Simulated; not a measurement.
# ZrGeSe (element-swapped structure): how the settings move a single-point run

Aim: see which settings change the result for ZrGeSe (element-swapped structure), by how much, and at what cost.

Computed with an electronic-structure code (reference: DFT PBE, plane waves, PAW, scalar-relativistic, no spin polarisation, unless a step's input says otherwise).

1 further run of the same task is left out (set aside as unsound or not needed).

### Step 1. Starting point

It takes space group P4/nmm (No. 129, tetragonal). Conventional cell: a = 3.663 Å, b = 3.663 Å, c = 8.450 Å, α = 90.00°, β = 90.00°, γ = 90.00°. Around Ge (site symmetry -4m2) lie 4 Ge at 2.59 Å and 4 Zr at 2.84 Å. Se (site symmetry 4mm) is surrounded by 5 Zr at 2.78 to 3.08 Å. Zr (site symmetry 4mm) is surrounded by 5 Se at 2.78 to 3.08 Å and 4 Ge at 2.84 Å.

As a file:

```
CELL_PARAMETERS angstrom
3.66306 0.00000 0.00000
0.00000 3.66306 0.00000
0.00000 0.00000 8.45011
ATOMIC_POSITIONS crystal
Ge 0.00000 0.00000 0.00000
Ge 0.50000 0.50000 0.00000
Se 0.50000 0.00000 0.62190
Se 0.00000 0.50000 0.37810
Zr 0.50000 0.00000 0.25740
Zr 0.00000 0.50000 0.74260
```

### Step 2. The reference run

Contents of input.yaml:

```yaml
crystal:
  lattice:
    - [3.66306, 0.0, 0.0]
    - [0.0, 3.66306, 0.0]
    - [0.0, 0.0, 8.450106]
  atoms:
    - { symbol: Ge, position: [0.0, 0.0, 0.0] }
    - { symbol: Ge, position: [0.5, 0.5, 0.0] }
    - { symbol: Se, position: [0.5, 0.0, 0.6219] }
    - { symbol: Se, position: [0.0, 0.5, 0.3781] }
    - { symbol: Zr, position: [0.5, 0.0, 0.2574] }
    - { symbol: Zr, position: [0.0, 0.5, 0.7426] }
  symmetry: { tolerance: 0.0003 }
kpoints:
  mp_grid: { grid: [5, 5, 2], shift: [0, 0, 0] }
magnetization:
  spin_polarized: false
scf:
  occupations: { method: methfessel_paxton, width: 0.0245 }
hamiltonian:
  pseudopotentials: { kind: paw }
  xc: pbe
basis:
  ecutwfc: 420
output:
  forces: true
  stress: true
  eigenvalues: true
  write_density: true
  write_potential: true
  elf: true
  volumetric_format: npy
```

Started as:

```bash
> dft run input.yaml --threads 1 --pin off --max-ram 2560MiB --backend cpu --events-out ev --progress --plain --runs-dir out
```

Standard output (excerpt; [...] marks lines left out):

```text
Warning: RAYON_NUM_THREADS=1 ignored (pool sized by the plan → 1); use --threads N
[...]
Pseudopotentials: kind: paw
Pseudopotential: Ge, paw, valence charge 14, recommended cutoff 420 eV (normal), Ge.paw
Pseudopotential: Se, paw, valence charge 16, recommended cutoff 420 eV (normal), Se.paw
Pseudopotential: Zr, paw, valence charge 12, recommended cutoff 420 eV (normal), Zr.paw
Functional definition: PBE
[...]
Crystal: 6 atoms, lattice volume = 113.384 Å³
Basis set: ecut = 420 eV, 2229 PW (Γ), exchange–correlation on 50×50×120 points (8 copies of the dense FFT grid, shifted against one another)
Bands: 51, of which v1, the nominal top of the filled ones, is band 42 counted from 1 (41 counted from 0)
Symmetry: 16 space group operations
Space group: P4/nmm (ITA 129), of the structure as read, at distance tolerance 1.5e-3 Å
k-points: 12 of 50
[...]
SCF iter   1: F=—  HF=-27901.969366 eV  |F-HF|=—  |Δ(HF+E_count)|=         —  Δρ=4.30e-3  dr2=5.63e-2  ethr=1.77e-3  ⟨swp⟩=6.0  Hψ=2321  notcnv=0  defer=1
[...]
SCF iter   9: F=-27901.968272 eV  HF=-27901.968272 eV  |F-HF|=1.92e-9  |Δ(HF+E_count)|=   1.90e-8  S|Δr|=    0.00e0  Δρ=3.14e-6  dr2=9.75e-9  ethr=1.19e-10  ⟨swp⟩=11.9  Hψ=4049  notcnv=0
[...]
SCF converged after 9 iterations
Stability not checked: this state was not tested for a lower state beside it, because cold or Methfessel-Paxton smearing, or corrected tetrahedra, fill the levels in a way that the test cannot read (fill_not_monotonic; see scf.lower_state_search)
Free energy (F): -27901.968272 eV
[...]
E sigma→0 (E₀):  -27901.967903 eV
Entropy (-TS):   -0.001473 eV (-0.245 meV/atom)
Fermi energy:    14.209019 eV
[...]
--- Forces (eV/Å), atoms counted from 1 ---
  atom   1  Ge     0.00000000     0.00000000     0.00000000
  atom   2  Ge     0.00000000     0.00000000     0.00000000
  atom   3  Se    -0.00000000     0.00000000    -0.01682739
  atom   4  Se     0.00000000     0.00000000     0.01682739
  atom   5  Zr     0.00000000     0.00000000     0.38806871
  atom   6  Zr     0.00000000     0.00000000    -0.38806871
[...]
--- Stress (GPa, compression-positive) ---
        4.212646       0.000000       0.000000
        0.000000       4.212646       0.000000
        0.000000       0.000000       3.456130
  P = ⅓ Tr σ = 3.9605 GPa (39.605 kbar)
--- Band table (eV; the first three rows and the last of 12) ---
[...]
```

Run time: 7.4 s. Hardware: 1 thread of Arm Neoverse V1, shared host; peak memory 0.41 GiB.

### Step 3. The same system, input altered

Changes to input.yaml since step 2:

```diff
@@ -19,2 +19,4 @@
   occupations: { method: methfessel_paxton, width: 0.0245 }
+  convergence: { dr2_threshold: 0.0001 }
+  eigensolver: { kind: davidson }
 hamiltonian:
@@ -24,2 +26,3 @@
   ecutwfc: 420
+  precision: f64
 output:
@@ -28,5 +31 @@
   eigenvalues: true
-  write_density: true
-  write_potential: true
-  elf: true
-  volumetric_format: npy
```

Started as:

```bash
> dft run input.yaml --threads 1 --pin off --max-ram 2560MiB --backend cpu --events-out ev --progress --plain --runs-dir out
```

Standard output (excerpt; [...] marks lines left out):

```text
Warning: scf.convergence.dr2_threshold = 1e-4 eV is looser than this run's default, which is 1e-7 eV or tighter. The error in the forces grows as the threshold's square root, so leave the key out unless less accurate forces are enough
Warning: output.stress: scf.convergence.dr2_threshold = 1e-4 eV is looser than the 6e-10 eV advised for a printed stress (1e-10 eV for each atom of the cell: 6). What an SCF threshold leaves in a stress goes as its square root, and in the free energy as the threshold itself, and one [...]
Warning: RAYON_NUM_THREADS=1 ignored (pool sized by the plan → 1); use --threads N
[...]
Pseudopotentials: kind: paw
Pseudopotential: Ge, paw, valence charge 14, recommended cutoff 420 eV (normal), Ge.paw
Pseudopotential: Se, paw, valence charge 16, recommended cutoff 420 eV (normal), Se.paw
Pseudopotential: Zr, paw, valence charge 12, recommended cutoff 420 eV (normal), Zr.paw
Functional definition: PBE
[...]
Crystal: 6 atoms, lattice volume = 113.384 Å³
Basis set: ecut = 420 eV, 2229 PW (Γ), exchange–correlation on 50×50×120 points (8 copies of the dense FFT grid, shifted against one another)
[...]
SCF iter   6: F=-27901.968264 eV  HF=-27901.968274 eV  |F-HF|=9.73e-6  |Δ(HF+E_count)|=   8.95e-6  S|Δr|=    0.00e0  Δρ=9.43e-5  dr2=1.11e-5  ethr=1.34e-7  ⟨swp⟩=3.2  Hψ=1330  notcnv=0  defer=1
[...]
SCF converged after 6 iterations
Stability not checked: this state was not tested for a lower state beside it, because cold or Methfessel-Paxton smearing, or corrected tetrahedra, fill the levels in a way that the test cannot read (fill_not_monotonic; see scf.lower_state_search)
Free energy (F): -27901.968264 eV
[...]
E sigma→0 (E₀):  -27901.967896 eV
Entropy (-TS):   -0.001473 eV (-0.245 meV/atom)
Fermi energy:    14.208957 eV
[...]
--- Forces (eV/Å), atoms counted from 1 ---
  atom   1  Ge     0.00000000     0.00000000    -0.00000000
  atom   2  Ge     0.00000000     0.00000000     0.00000000
  atom   3  Se     0.00000000     0.00000000    -0.01692876
  atom   4  Se     0.00000000     0.00000000     0.01692876
  atom   5  Zr     0.00000000     0.00000000     0.38757280
  atom   6  Zr     0.00000000     0.00000000    -0.38757280
[...]
--- Stress (GPa, compression-positive) ---
        4.215172       0.000000       0.000000
        0.000000       4.215172       0.000000
        0.000000       0.000000       3.454495
  P = ⅓ Tr σ = 3.9616 GPa (39.616 kbar)
--- Band table (eV; the first three rows and the last of 12) ---
[...]
```

It took 7 s on 1 thread of Arm Neoverse V1, shared host; peak memory 0.39 GiB.

### Step 4. A look at that input

The program finished normally, with warnings (force scf threshold loose, published levels not confirmed, stress scf threshold loose). Its log warns: «scf.convergence.dr2_threshold = 1e-4 eV is looser than this run's default, which is 1e-7 eV or tighter. The error in the forces grows as the threshold's square root ...»

The suspect setting: scf.convergence.dr2_threshold is 0.0001. With so loose a criterion, "converged" says little: forces and stress carry the leftover error to first order.

The way back: delete scf.convergence.dr2_threshold (the default then holds).

The changed convergence setting, solver and arithmetic precision doesn't alter the result here (within 0.5 meV/atom).

### Step 5. Changed: preconditioner local_kerker

Changes to input.yaml since step 2:

```diff
@@ -19,2 +19,3 @@
   occupations: { method: methfessel_paxton, width: 0.0245 }
+  mixing: { preconditioner: local_kerker }
 hamiltonian:
```

Started as:

```bash
> dft run input.yaml --threads 1 --pin off --max-ram 2560MiB --backend cpu --events-out ev --progress --plain --runs-dir out
```

Standard output (excerpt; [...] marks lines left out):

```text
Warning: RAYON_NUM_THREADS=1 ignored (pool sized by the plan → 1); use --threads N
[...]
Pseudopotentials: kind: paw
Pseudopotential: Ge, paw, valence charge 14, recommended cutoff 420 eV (normal), Ge.paw
Pseudopotential: Se, paw, valence charge 16, recommended cutoff 420 eV (normal), Se.paw
Pseudopotential: Zr, paw, valence charge 12, recommended cutoff 420 eV (normal), Zr.paw
Functional definition: PBE
[...]
Crystal: 6 atoms, lattice volume = 113.384 Å³
Basis set: ecut = 420 eV, 2229 PW (Γ), exchange–correlation on 50×50×120 points (8 copies of the dense FFT grid, shifted against one another)
Bands: 51, of which v1, the nominal top of the filled ones, is band 42 counted from 1 (41 counted from 0)
Symmetry: 16 space group operations
Space group: P4/nmm (ITA 129), of the structure as read, at distance tolerance 1.5e-3 Å
k-points: 12 of 50
[...]
SCF converged after 7 iterations
Stability not checked: this state was not tested for a lower state beside it, because cold or Methfessel-Paxton smearing, or corrected tetrahedra, fill the levels in a way that the test cannot read (fill_not_monotonic; see scf.lower_state_search)
Free energy (F): -27901.968272 eV
[...]
E sigma→0 (E₀):  -27901.967903 eV
Entropy (-TS):   -0.001473 eV (-0.246 meV/atom)
Fermi energy:    14.209022 eV
[...]
--- Forces (eV/Å), atoms counted from 1 ---
  atom   1  Ge     0.00000000     0.00000000    -0.00000000
  atom   2  Ge     0.00000000     0.00000000    -0.00000000
  atom   3  Se     0.00000000     0.00000000    -0.01685583
  atom   4  Se     0.00000000     0.00000000     0.01685583
  atom   5  Zr     0.00000000     0.00000000     0.38795330
  atom   6  Zr     0.00000000     0.00000000    -0.38795330
[...]
--- Stress (GPa, compression-positive) ---
        4.212792       0.000000       0.000000
        0.000000       4.212792       0.000000
        0.000000       0.000000       3.455769
  P = ⅓ Tr σ = 3.9605 GPa (39.605 kbar)
--- Band table (eV; the first three rows and the last of 12) ---
[...]
```

Wall time 6.3 s (1 thread of Arm Neoverse V1, shared host); peak memory 0.4 GiB.

With the changed mixing the energy agrees within 0.5 meV/atom. Cost: 7 SCF cycles against 9.

### Step 6. A run with other settings

Changes to input.yaml since step 2:

```diff
@@ -18,3 +18,4 @@
 scf:
-  occupations: { method: methfessel_paxton, width: 0.0245 }
+  occupations: { method: fixed }
+  max_iter: 60
 hamiltonian:
@@ -28,5 +29 @@
   eigenvalues: true
-  write_density: true
-  write_potential: true
-  elf: true
-  volumetric_format: npy
```

Started as:

```bash
> dft run input.yaml --threads 1 --pin off --max-ram 2560MiB --backend cpu --events-out ev --progress --plain --runs-dir out
```

Standard output:

```text
Warning: RAYON_NUM_THREADS=1 ignored (pool sized by the plan → 1); use --threads N
Engine: dft, aarch64-unknown-linux-gnu
Pseudopotentials: kind: paw
Pseudopotential: Ge, paw, valence charge 14, recommended cutoff 420 eV (normal), Ge.paw
Pseudopotential: Se, paw, valence charge 16, recommended cutoff 420 eV (normal), Se.paw
Pseudopotential: Zr, paw, valence charge 12, recommended cutoff 420 eV (normal), Zr.paw
Functional definition: PBE
  parameter kappa = 0.804
  parameter beta = 0.06672455060314922
  exchange = pbe_x(kappa = kappa, mu = beta*pi^2/3)
  correlation = pbe_c(beta = beta)
Crystal: 6 atoms, lattice volume = 113.384 Å³
Basis set: ecut = 420 eV, 2229 PW (Γ), exchange–correlation on 50×50×120 points (8 copies of the dense FFT grid, shifted against one another)
Bands: 51, of which v1, the nominal top of the filled ones, is band 42 counted from 1 (41 counted from 0)
Symmetry: 16 space group operations
Space group: P4/nmm (ITA 129), of the structure as read, at distance tolerance 1.5e-3 Å
k-points: 12 of 50
Non-local potential: Ge, projectors of the file, l = 0: 2, l = 1: 2, l = 2: 3, l = 3: 1
Non-local potential: Se, projectors of the file, l = 0: 2, l = 1: 2, l = 2: 3, l = 3: 1
Non-local potential: Zr, projectors of the file, l = 0: 3, l = 1: 2, l = 2: 2, l = 3: 2
PAW form: soft (Blöchl's): semilocal exchange-correlation on the pseudo side does not see the compensation charge
PAW one-centre angular grid: Ge, 590 points (default); XC on 64 Gauss nodes
PAW one-centre angular grid: Se, 590 points (default); XC on 64 Gauss nodes
PAW one-centre angular grid: Zr, 590 points (default); XC on 64 Gauss nodes
Initial density: superposition of atomic densities (neutral atoms: chi_scale 0, normalization atom), corrected by the library's trained network
Initial wavefunctions: pseudopotential atomic-orbital guess
Functional: x = pbe(κ = 0.804, μ = 0.2195149727645171), c = pbe(β = 0.06672455060314922)
SCF iter   1: F=—  HF=-27901.923833 eV  |F-HF|=—  |Δ(HF+E_count)|=         —  Δρ=4.08e-3  dr2=5.58e-2  ethr=1.77e-3  ⟨swp⟩=4.4  Hψ=2053  notcnv=0  defer=53
preconditioner: auto → Resta (q_TF=auto, 2.595 Å⁻¹)  ε∞=6.4  [insulator: Δε(μ)=0.003 eV  Ē_g=7.920 eV  n_scr=38 (ndim 8)  ℏωp=18.5 eV  f_vac=0.000  ε∞_Penn≈6.4]
SCF iter   2: F=—  HF=-27901.923172 eV  |F-HF|=—  |Δ(HF+E_count)|=   6.61e-4  Δρ=4.12e-3  dr2=2.10e-2  ethr=6.64e-5  ⟨swp⟩=2.0  Hψ=737  notcnv=0  defer=84
SCF iter   3: F=—  HF=-27901.923718 eV  |F-HF|=—  |Δ(HF+E_count)|=   5.46e-4  Δρ=2.45e-3  dr2=1.35e-2  ethr=2.50e-5  ⟨swp⟩=2.0  Hψ=649  notcnv=0  defer=84
SCF iter   4: F=—  HF=-27901.923803 eV  |F-HF|=—  |Δ(HF+E_count)|=   8.45e-5  Δρ=1.31e-3  dr2=2.18e-3  ethr=1.61e-5  ⟨swp⟩=2.0  Hψ=611  notcnv=0  defer=75
SCF iter   5: F=—  HF=-27901.924063 eV  |F-HF|=—  |Δ(HF+E_count)|=   2.61e-4  Δρ=1.91e-3  dr2=7.29e-3  ethr=2.60e-6  ⟨swp⟩=1.2  Hψ=591  notcnv=0  defer=24  recentre
SCF iter   6: F=—  HF=-27901.924216 eV  |F-HF|=—  |Δ(HF+E_count)|=   1.53e-4  Δρ=1.10e-3  dr2=2.48e-3  ethr=2.60e-6  ⟨swp⟩=1.9  Hψ=638  notcnv=0  defer=34
SCF iter   7: F=—  HF=-27901.924567 eV  |F-HF|=—  |Δ(HF+E_count)|=   3.51e-4  Δρ=3.21e-3  dr2=1.73e-2  ethr=2.60e-6  ⟨swp⟩=1.0  Hψ=589  notcnv=0  defer=23  recentre
SCF iter   8: F=—  HF=-27901.924171 eV  |F-HF|=—  |Δ(HF+E_count)|=   3.96e-4  Δρ=3.04e-3  dr2=1.57e-2  ethr=2.60e-6  ⟨swp⟩=1.0  Hψ=589  notcnv=0  defer=23
SCF iter   9: F=—  HF=-27901.924036 eV  |F-HF|=—  |Δ(HF+E_count)|=   1.35e-4  Δρ=1.73e-3  dr2=6.04e-3  ethr=2.60e-6  ⟨swp⟩=1.0  Hψ=589  notcnv=0  defer=23
SCF iter  10: F=—  HF=-27901.924077 eV  |F-HF|=—  |Δ(HF+E_count)|=   4.10e-5  Δρ=8.61e-4  dr2=1.50e-3  ethr=2.60e-6  ⟨swp⟩=1.0  Hψ=589  notcnv=0  defer=23
[... 40 lines left out ...]
SCF iter  51: F=—  HF=-27901.924067 eV  |F-HF|=—  |Δ(HF+E_count)|=   6.00e-5  Δρ=8.52e-4  dr2=1.52e-3  ethr=1.21e-6  ⟨swp⟩=1.0  Hψ=589  notcnv=0  defer=23
SCF iter  52: F=—  HF=-27901.924036 eV  |F-HF|=—  |Δ(HF+E_count)|=   3.11e-5  Δρ=8.07e-4  dr2=1.36e-3  ethr=1.21e-6  ⟨swp⟩=1.0  Hψ=589  notcnv=0  defer=23
SCF iter  53: F=—  HF=-27901.924249 eV  |F-HF|=—  |Δ(HF+E_count)|=   2.12e-4  Δρ=3.07e-3  dr2=1.56e-2  ethr=1.21e-6  ⟨swp⟩=1.0  Hψ=589  notcnv=0  defer=23  recentre
SCF iter  54: F=—  HF=-27901.923992 eV  |F-HF|=—  |Δ(HF+E_count)|=   2.57e-4  Δρ=1.68e-3  dr2=5.94e-3  ethr=1.21e-6  ⟨swp⟩=1.0  Hψ=589  notcnv=0  defer=23
SCF iter  55: F=—  HF=-27901.924063 eV  |F-HF|=—  |Δ(HF+E_count)|=   7.08e-5  Δρ=8.45e-4  dr2=1.50e-3  ethr=1.21e-6  ⟨swp⟩=1.0  Hψ=589  notcnv=0  defer=23
SCF iter  56: F=—  HF=-27901.924005 eV  |F-HF|=—  |Δ(HF+E_count)|=   5.74e-5  Δρ=1.70e-3  dr2=5.99e-3  ethr=1.21e-6  ⟨swp⟩=1.0  Hψ=589  notcnv=0  defer=23  recentre
SCF iter  57: F=—  HF=-27901.924031 eV  |F-HF|=—  |Δ(HF+E_count)|=   2.58e-5  Δρ=1.72e-3  dr2=6.12e-3  ethr=1.21e-6  ⟨swp⟩=1.0  Hψ=589  notcnv=0  defer=23
SCF iter  58: F=—  HF=-27901.924055 eV  |F-HF|=—  |Δ(HF+E_count)|=   2.40e-5  Δρ=8.29e-4  dr2=1.44e-3  ethr=1.21e-6  ⟨swp⟩=6.6  Hψ=1960  notcnv=0
SCF iter  59: F=—  HF=-27901.924028 eV  |F-HF|=—  |Δ(HF+E_count)|=   2.72e-5  Δρ=7.92e-4  dr2=1.31e-3  ethr=1.21e-6  ⟨swp⟩=2.4  Hψ=1396  notcnv=0
SCF iter  60: F=—  HF=-27901.924037 eV  |F-HF|=—  |Δ(HF+E_count)|=   9.44e-6  Δρ=1.69e-3  dr2=5.93e-3  ethr=1.21e-6  ⟨swp⟩=2.6  Hψ=1399  notcnv=0  recentre
Error: did not converge after 60 iterations: dr2 = 5.93e-3 (threshold 1.00e-7), under the density mixer `msr1`, which `scf.mixing.algorithm: auto` chose by the deck's other keys (type `scf.mixing.algorithm: msr1` to keep it); at k-index 5, counted from 0 in this SCF's own list of k-points, the highest band that the last eigensolve's fill by count filled, 14.425372 eV, and the lowest that it left empty, 14.425425 eV, lay 5.284e-5 eV apart, the closest at any k-point: where those lie closer than the levels still move from one iteration to the next, and no symmetry of the run holds them equal, such a fill need not settle, and opposed starting moments at zero total moment, or else a narrow smearing, may settle it (`scf.occupations.method`, Limitations, in the input reference); raise `scf.max_iter`, which need not help a stalled SCF, or adjust the mixing (`scf.mixing`) or, under a smearing, its width (`scf.occupations.width`, in either direction: another width is another result); this SCF holds its density and magnetisation to the symmetry operations that it keeps, and cannot end on a state that breaks one of them: if the state sought breaks one, re-run with `crystal.symmetry.detect: false`, without `crystal.symmetry.time_reversal: true`, on a non-collinear deck whose state breaks time reversal, with `crystal.symmetry.time_reversal: false` beside it (there exact exchange or a DFT+U term alone can polarise the run; a magnetic state wants starting moments), where the deck allows it (that run may end on another state, and need not converge either); this run sums exchange and correlation on more points than the dense box has (`basis.xc_grid`), where a deck that converges on the dense box may not converge: try another level (where the key is left out runs that use forces, runs that use the stress, dielectric runs by a finite field, finite-displacement phonons, runs of phonons.displacement_patterns under a GGA or a meta-GGA, phonons by method: dfpt, dielectric runs by the response, runs on support functions, runs on PAW files under a meta-GGA or a hybrid on one, runs at kind: all_electron or under a hybrid on a GGA, runs under a text's formulas of a gradient, and runs on PAW files that evaluate rPW86 or Becke's exchange or LYP's correlation can take a finer level, which can go by the root key accuracy; a number is taken as typed), or, where it is served, `1`, the dense box, on which forces and the stress change with where the atoms sit on the grid; a lower level also moves a field's Born charges, by the response (dielectric, § Limitations, in the input reference) or by a finite field; under a meta-GGA, try another mixer (`scf.mixing.algorithm: anderson` or `broyden`); mind that the stability of the state on which such a run converges can go unchecked at the default of `scf.lower_state_search`; see `basis.xc_grid`, Limitations — the other mixer that `auto` picks from is left to try (`scf.mixing.algorithm: broyden`); it can need more iterations, either can converge an SCF that the other leaves open, and the two can end on different states; the input reference at `scf.mixing.algorithm` says more, and from which start to try it
```

Run time: 17 s. Hardware: 1 thread of Arm Neoverse V1, shared host; peak memory 0.37 GiB.

Residual by cycle in both runs. The quantity is the density residual dr2, in eV.

```csv
cycle,this run,the reference
1,0.0558,0.0563
6,0.00248,6.3e-6
12,0.00655,-
17,0.00601,-
22,0.00167,-
28,0.00673,-
33,0.00135,-
39,0.00123,-
44,0.0146,-
49,0.00608,-
55,0.0015,-
60,0.00593,-
```

### Step 7. Reading the log

After 60 cycles the loop was ended unconverged. The density residual dr2 goes down and up again; it began at 0.0558, its best value was 0.00102 and its last 0.00593 eV (threshold 1.0e-7). Its last energy is not a result.

The suspect setting: scf.occupations.method is fixed; scf.occupations.width is missing. Fixed occupations fill the same number of bands at every k-point, which holds only for a system with a gap.

The cure: set scf.occupations.method to methfessel_paxton and scf.occupations.width to 0.0245.

### Step 8. Comparison

```csv
run,ending,energy change,pressure (GPa),gap (eV),force (eV/Å),cycles,time
reference,converged,0,4.0,0.00,0.39,9,7.4 s
"1: dr2_threshold 0.0001, eigensolver.kind davidson, basis.precision f64",converged,0.0 meV/atom,4.0,0.00,0.39,6,7 s
2: preconditioner local_kerker,converged,0.0 meV/atom,4.0,0.00,0.39,7,6.3 s
"3: occupations.method fixed, width left out",not converged,-,-,-,-,60,17 s
```

Times don't compare one to one where runs were asked for different outputs or read a saved state (see the inputs); cycles may leave out searches for a lower state.

Residual by cycle in the longest SCF loop of each run; runs are numbered as in the table. The quantity is the density residual dr2, in eV.

```csv
cycle,reference,run 1,run 2,run 3
1,0.0563,0.0564,0.0563,0.0558
6,6.3e-6,1.1e-5,1.8e-7,0.00248
12,-,-,-,0.00655
17,-,-,-,0.00601
22,-,-,-,0.00167
28,-,-,-,0.00673
33,-,-,-,0.00135
39,-,-,-,0.00123
44,-,-,-,0.0146
49,-,-,-,0.00608
55,-,-,-,0.0015
60,-,-,-,0.00593
```

What this shows: Of the converged runs whose energies compare with the reference's, none moves it noticeably. 1 of the 3 altered inputs did not end normally.

The reference is no final answer either: its mesh is coarse for a cell with so small a gap or none; the structure is made up and not relaxed.
